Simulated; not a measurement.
A crystal relaxed with r2SCAN in a PAW code has space group P4/mmm (No. 123) and a = 4.563 Å, c = 6.470 Å.

```json
{"atom": "Sn", "site": "1a", "x": "0.0000", "y": "0.0000", "z": "0.0000"}
{"atom": "Xx", "site": "1b", "x": "0.0000", "y": "0.0000", "z": "0.5000"}
{"atom": "Pb", "site": "1d", "x": "0.5000", "y": "0.5000", "z": "0.5000"}
{"atom": "Xx", "site": "1c", "x": "0.5000", "y": "0.5000", "z": "0.0000"}
```

With r2SCAN the gap is 0.23 eV and direct, at R. The HSE06 gap is direct at R: 0.36 eV. Meshes: r2SCAN 6×6×4, HSE06 4×4×4.

Question: Which element is Xx?
A. O
B. Te
C. S
D. Se

Answer: B. Xx is Te: an ordered 4-atom cell of SnTe2Pb on the rocksalt lattice (P4/mmm). Sn has 6 Te at 3.23 Å; Te has 4 Pb at 3.23 Å and 2 Sn at 3.23 Å; Pb has 6 Te at 3.23 Å; Te has 4 Sn at 3.23 Å and 2 Pb at 3.23 Å.

(Calculated; spin-unpolarised; the phase may be known or hypothetical.)

Spin-orbit coupling is left out; in compounds of Pb, Bi, Tl or Hg it can lower a gap by up to about 1 eV, split its edges or invert the bands.

The meshes of the hybrids are coarse, so their gaps aren't converged to the digits shown.

Run times: 5 timed runs behind this (inputs of 4 atoms) needed 9.9 s to 3.2 min of wall time each (median 28 s), on 2 threads (processor not recorded). For example: r2SCAN single point, 14 s; r2SCAN relaxation, 36 s; HSE06 single point, 3.2 min. Each time covers all that its run computed. The program was a development build.
